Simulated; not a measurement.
Input deck for the program, then the block of the output on the nuclei.

The cell is a COD entry, ions relaxed with PBE at fixed cell.

```yaml
crystal:
  lattice:
    - [5.1499996408, 0.0, 0.0]
    - [-2.5749998204, 4.4600305184, 0.0]
    - [0.0, 0.0, 9.56]
  atoms:
    - { symbol: Ti, position: [0.3338140754, 1.0057918584, 0.1175941676] }
    - { symbol: Ti, position: [-0.0057918584, 0.3280222169, 0.1175941676] }
    - { symbol: Ti, position: [0.6719777831, 0.6661859246, 0.1175941676] }
    - { symbol: Ti, position: [-0.0057918584, 0.6661859246, 0.3824058324] }
    - { symbol: Ti, position: [0.6719777831, 1.0057918584, 0.3824058324] }
    - { symbol: Ti, position: [0.3338140754, 0.3280222169, 0.3824058324] }
    - { symbol: Ti, position: [0.6661859246, -0.0057918584, 0.8824058324] }
    - { symbol: Ti, position: [1.0057918584, 0.6719777831, 0.8824058324] }
    - { symbol: Ti, position: [0.3280222169, 0.3338140754, 0.8824058324] }
    - { symbol: Ti, position: [1.0057918584, 0.3338140754, 0.6175941676] }
    - { symbol: Ti, position: [0.3280222169, -0.0057918584, 0.6175941676] }
    - { symbol: Ti, position: [0.6661859246, 0.6719777831, 0.6175941676] }
    - { symbol: O, position: [0.6666666667, 0.3333333333, 0.25] }
    - { symbol: O, position: [0.3333333333, 0.6666666667, 0.75] }
    - { symbol: O, position: [0.0, 0.0, 0.25] }
    - { symbol: O, position: [0.0, 0.0, 0.75] }
kpoints:
  mp_grid: { grid: [8, 8, 4] }
scf:
  occupations: { method: fermi_dirac, width: 0.05 }
hamiltonian:
  xc: r2scan
  pseudopotentials: { kind: paw, frozen_core: stored }
output:
  forces: true
  stress: true
  populations: true
  efg: { quadrupole_moments_barn: { Ti: 0.247, O: -0.02558 } }
```

```sh
dft run input.yaml --threads 1 --pin off --max-ram 3072MiB --backend cpu --events-out ev --progress --plain --runs-dir out
```

Of the output, the block on the nuclei alone is shown; the set-up, the SCF iterations, energies, forces and stress are cut. One atom of each set with nearly equal values is shown.

```
--- PAW observables at the nuclei: V_zz in 10²¹ V/m², potentials from the cell's mean, atoms counted from 1 ---
  atom   1  Ti V_zz =    +1.406711   η = 0.7354   by run symmetry: allowed   C_q = +8.4015 MHz
            electrostatic potential = -2531.177999 V   contact ρ = none
  atom  13  O  V_zz =    -0.492685   η = 0.0000   by run symmetry: allowed   C_q = +0.3047 MHz
            electrostatic potential = -626.128753 V   contact ρ = none
  atom  15  O  V_zz =    -0.564367   η = 0.0000   by run symmetry: allowed   C_q = +0.3491 MHz
            electrostatic potential = -626.150373 V   contact ρ = none
```

The run took 87 s of wall time (87 s of CPU time) and 1.3 GiB at its peak, on 1 thread of Intel Xeon Platinum 8375C CPU @ 2.90GHz (Ice Lake) (x86_64; 16 cores open to the job, memory cap 3.0 GiB, no GPU), a shared host with a load of 0.6 a core.

The run finds no gap above 0.1 eV (a metal, or nearly one), so the gradients can move by 10 % or more with the k-mesh. Semilocal functionals can leave a metal where correlation in the d or f shell opens a gap in the real compound, and that would change the values at and beside Ti.
